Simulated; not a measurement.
Theory: DFT PBE, scalar-relativistic, plane waves, PAW. All cells share a 420 eV cutoff and Γ-centred k meshes spaced about 0.3 Å⁻¹ or finer (0.25 for metals, 2π included). No spin polarisation.

Structures of Ta5Si, relaxed with PBE:

A.

```
Ta Si
1.0
    -3.18717    3.18717    2.63465
     3.18717   -3.18717    2.63465
     3.18717    3.18717   -2.63465
Ta Si
5 1
Cartesian
  0.0000 0.0000 2.6347
  1.0244 4.2115 1.3173
  2.1628 1.0244 1.3173
  -1.0244 2.1628 1.3173
  4.2115 -1.0244 1.3173
  0.0000 0.0000 0.0000
```

B.

```
Ta Si
1.0
     4.63917    0.00000    0.00000
    -2.31958    4.01764    0.00000
     0.00000    0.00000    5.60015
Ta Si
5 1
Direct
  0.00000 0.00000 0.50000
  0.66667 0.33333 0.67530
  0.66667 0.33333 0.17396
  0.33333 0.66667 0.32470
  0.33333 0.66667 0.82604
  0.00000 0.00000 0.00000
```

C.

```
Ta Si
1.0
     3.37167    0.00000    0.00000
     0.00000    3.37167    0.00000
     0.00000    0.00000    9.17216
Ta Si
5 1
Direct
  0.50000 0.50000 0.15092
  0.00000 0.00000 0.32058
  0.50000 0.50000 0.84908
  0.00000 0.00000 0.67942
  0.50000 0.50000 0.50000
  0.00000 0.00000 0.00000
```

With PBE the energies per atom relative to A are: B −41 meV, C −173 meV.

**Question.** What do the differences become with r2SCAN (500 eV) at these PBE geometries?

**Answer.** The order stays C < B < A.

| cell | group | coarse PBE screen (meV/atom, to 10) | PBE, fine mesh (meV/atom) | r2SCAN at the PBE cell (meV/atom) | r2SCAN pressure (GPa) | gap PBE (eV) | gap r2SCAN (eV) |
| --- | --- | --- | --- | --- | --- | --- | --- |
| A | I422 | 0 | 0 | 0 | -2.7 | 0.00 | 0.00 |
| B | P-3m1 | -50 | -41 | -50 | -3.0 | 0.00 | 0.00 |
| C | P4/mmm | -160 | -173 | -178 | -2.8 | 0.00 | 0.00 |

Energies count from A, gaps are read on the mesh, and pressure is positive in compression.

Spin–orbit coupling, which can matter for Ta, is left out. With atoms moved at random, C came back. A and B had no clear such test and can be saddle points.

Wall times, where recorded: r2SCAN single point (3 runs, 6 atoms), 23 to 34 s each on one thread; PBE cell relaxation (3 runs, 6 atoms), 64 to 79 s each on one thread; PBE phonon run, 5.3 min on 3 threads. They ran on Intel Xeon Platinum 8488C (Sapphire Rapids). Launch command of the longest: `dft run input.yaml --threads 3 --pin off --max-ram 7680MiB --backend cpu --events-out ev --progress --plain --runs-dir out`. Each time covers all that its run computed. The hosts were shared, so the times are rough. The program was a development build.
